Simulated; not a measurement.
**Lu2PCl, a known structure type with other elements, at an estimated volume**

```
Lu Cl P
1.0
     3.96150    0.04842   -0.02183
    -1.93881    3.52735    0.09020
    -2.00424    1.31677    7.03727
Lu Cl P
2 1 1
Cartesian
  -1.9664 3.6393 4.8902
  1.9811 1.2749 2.1682
  2.0151 3.5723 0.0767
  0.0485 2.4223 3.5170
```

Single point with r2SCAN, no spin polarisation. Cutoff 500 eV, PAW datasets, 5×5×3 (shifted by 0, 0, 0.5 steps) k mesh, gaussian filling (width 0.0516 eV).

What do density and ELF say about some of the short contacts?

Lu–P at 2.62 Å: least valence density 0.35 e/Å³ and ELF 0.19 there. Cl–Lu at 3.11 Å: least valence density 0.11 e/Å³ and ELF 0.05 there. Both are smooth PAW fields, read partly inside the augmentation spheres.

Where is the largest force?

The largest is on P4: 0.66 eV/Å, components (-0.49, 0.41, 0.13). It makes 159° with the line to a nearest neighbour, Lu2 at 2.62 Å, pointing away from it.

What is the formation energy?

-1.53 eV an atom against the elements' usual phases (free molecules for gases, crystals otherwise, with no correction for O₂ or N₂), so it is bound against them; other compounds may still compete. Relaxing would lower it.

Is there a gap?

It is a metal on this mesh, though the bands barely overlap, with about 0.2 states/eV a cell as the mean within 0.25 eV of the Fermi level, mostly Lu d (75 %) and Lu s (12 %).

Origin: a known structure type with other elements, at an estimated volume, so it need not be a known compound. Caveats: the k mesh is coarse if the cell is a metal.

Timing: the run behind this (4 atoms in its input) took 43 s of wall time on one thread (processor not recorded). The program was a development build.
